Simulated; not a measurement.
Level of theory: DFT PBE, scalar-relativistic, plane waves, PAW, and for the lanthanide a 4f-in-core norm-conserving potential. Settings: cutoff 690 eV, Γ-centred meshes spaced at most about 0.3 Å⁻¹, and about 0.25 Å⁻¹ or finer for metals (2π included), Gaussian smearing. No spin polarisation.

All energies are static (0 K, no zero-point motion).

Two forms of Sm3H were relaxed alike.

1.

```cif
data_structure
_symmetry_space_group_name_H-M 'P4/mmm'
_symmetry_Int_Tables_number 123
_cell_length_a 5.6250
_cell_length_b 5.6250
_cell_length_c 3.4717
_cell_angle_alpha 90.000
_cell_angle_beta 90.000
_cell_angle_gamma 90.000
_cell_volume 109.85
loop_
_atom_site_label
_atom_site_type_symbol
_atom_site_symmetry_multiplicity
_atom_site_Wyckoff_symbol
_atom_site_fract_x
_atom_site_fract_y
_atom_site_fract_z
_atom_site_occupancy
Sm1 Sm 2 e 0.00000 0.50000 0.50000 1
Sm2 Sm 1 c 0.50000 0.50000 0.00000 1
H1 H 1 a 0.00000 0.00000 0.00000 1
```

2.

```cif
data_structure
_symmetry_space_group_name_H-M 'P6/mmm'
_symmetry_Int_Tables_number 191
_cell_length_a 5.6176
_cell_length_b 5.6176
_cell_length_c 4.0101
_cell_angle_alpha 90.000
_cell_angle_beta 90.000
_cell_angle_gamma 120.000
_cell_volume 109.59
loop_
_atom_site_label
_atom_site_type_symbol
_atom_site_symmetry_multiplicity
_atom_site_Wyckoff_symbol
_atom_site_fract_x
_atom_site_fract_y
_atom_site_fract_z
_atom_site_occupancy
Sm1 Sm 1 b 0.00000 0.00000 0.50000 1
Sm2 Sm 2 c 0.33333 0.66667 0.00000 1
H1 H 1 a 0.00000 0.00000 0.00000 1
```

Question: Which is lower in energy, and by how much?

Answer: Cell 2 is lower, by 291 meV/atom. Cell 1 has space group P4/mmm (No. 123), 27.5 Å³/atom and no gap on its mesh; cell 2 has space group P6/mmm (No. 191), 27.4 Å³/atom and no gap. Counting Sm atoms around H (those within 1.25 times the shortest such distance or 1.15 times the sum of covalent radii, 1.27 where that leaves under three; a plus sign parts nearer from farther groups; the shortest distance is added where it exceeds 1.18 times the sum of covalent radii), cell 1 has H 8+4 from 3.3 Å and cell 2 has H 2. Even the lower one lies +0.16 eV/atom against the reference forms of the elements (uncorrected), so neither is stable at this level. In cell 1, around Sm on a site of symmetry mmm lie 4 H at 3.31 Å, 6 Sm at 3.31–3.47 Å and 4 Sm at 3.98 Å; around Sm on a site of symmetry 4/mmm lie 10 Sm at 3.31–3.47 Å and 4 H at 3.98 Å; H is surrounded by 8 Sm at 3.31 Å, 2 H at 3.47 Å and 4 Sm at 3.98 Å. In cell 2, around Sm on a site of symmetry 6/mmm lie 2 H at 2.01 Å and 14 Sm at 3.81–4.01 Å; around Sm on a site of symmetry -6m2 lie 3 Sm at 3.24 Å, 3 H at 3.24 Å, 6 Sm at 3.81 Å and 2 Sm at 4.01 Å; H has 2 Sm at 2.01 Å and 6 Sm at 3.24 Å. Both come from invented guesses. The lowest form computed isn't among them: it has space group Cmmm (No. 65), 25.6 Å³/atom and lies 139 meV/atom below the best shown.

With hydrogen, zero-point motion can shift such differences by 10 meV/atom or more. Cells relaxed within their symmetry can be saddle points. Some types were kept out of the candidates beforehand, so the set may lack a known form.

The lanthanide is trivalent by construction, without f bands, f moments or other valences.
